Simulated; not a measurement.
Level of theory: DFT PBE, scalar-relativistic, plane waves, PAW. All cells share a 420 eV cutoff and Γ-centred k meshes spaced about 0.3 Å⁻¹ or finer (0.25 for metals, 2π included). No spin polarisation in the final relaxations.

All energies are static (0 K, no zero-point motion). All come from trial cells, and lower structures may exist.

Question: Order these relaxed structures of Sn3S5 by energy, lowest first, with the energy over the lowest of them.
A. Space group R32 (No. 155), trigonal, a = 7.559 Å, c = 16.914 Å. Sn has 5 S at 2.58–2.66 Å and 2 Sn at 3.38 Å; around S on a site of symmetry 2 lie 3 Sn at 2.58–2.66 Å; S on a site of symmetry 3 has 3 Sn at 2.64 Å.
B. Space group Pm-3m (No. 221), cubic, a = 5.676 Å. Sn has 6 S at 2.84 Å; around S on a site of symmetry 4/mmm lie 2 S at 2.84 Å and 4 Sn at 2.84 Å; S on a site of symmetry m-3m is surrounded by 6 S at 2.84 Å; around S on a second site of symmetry m-3m lie 6 Sn at 2.84 Å.
C. Space group Pmmm (No. 47), orthorhombic, a = 3.660 Å, b = 3.810 Å, c = 13.458 Å. Sn on a site of symmetry mm2 has 4 S at 2.83 Å and 4 S at 3.15–3.19 Å; around Sn on a site of symmetry mmm lie 4 S at 2.64 Å; S on a site of symmetry mmm has 4 Sn at 2.64 Å; around S on a second site of symmetry mmm lie 4 S at 2.64 Å and 4 Sn at 3.15 Å; 2 more sites not described.

Answer: A (0 meV/atom), B (19 meV/atom), C (73 meV/atom). Forms: A R32; B Pm-3m; C Pmmm. Counting S atoms around Sn (those within 1.25 times the shortest such distance or 1.15 times the sum of covalent radii; a plus sign parts nearer from farther groups; a slash parts the counts of unlike sites): A has Sn 5; B has Sn 6; C has Sn 4/4+4.

No dispersion correction is applied, so the spacing and binding between layers, chains or molecules are poorly described (R32, Pmmm), and this can change margins and order among such cells. With atoms moved at random, R32 (by 21 meV/atom) fell into a lower structure. Without a clear test, and held by symmetry: Pm-3m and Pmmm. Some candidate types were left out of the draw beforehand, so a known form may be missing.

Timing: 6 of the runs behind this (PBE cell relaxation; inputs of 8 atoms) needed 22 s to 4.4 min of wall time each (median 1.8 min), on one thread of Intel Xeon Platinum 8259CL (Skylake/Cascade Lake). Launch command: `dft run input.yaml --threads 1 --pin off --max-ram 2560MiB --backend cpu --events-out ev --progress --plain --runs-dir out`. The hosts were shared with other jobs. The program was a development build.
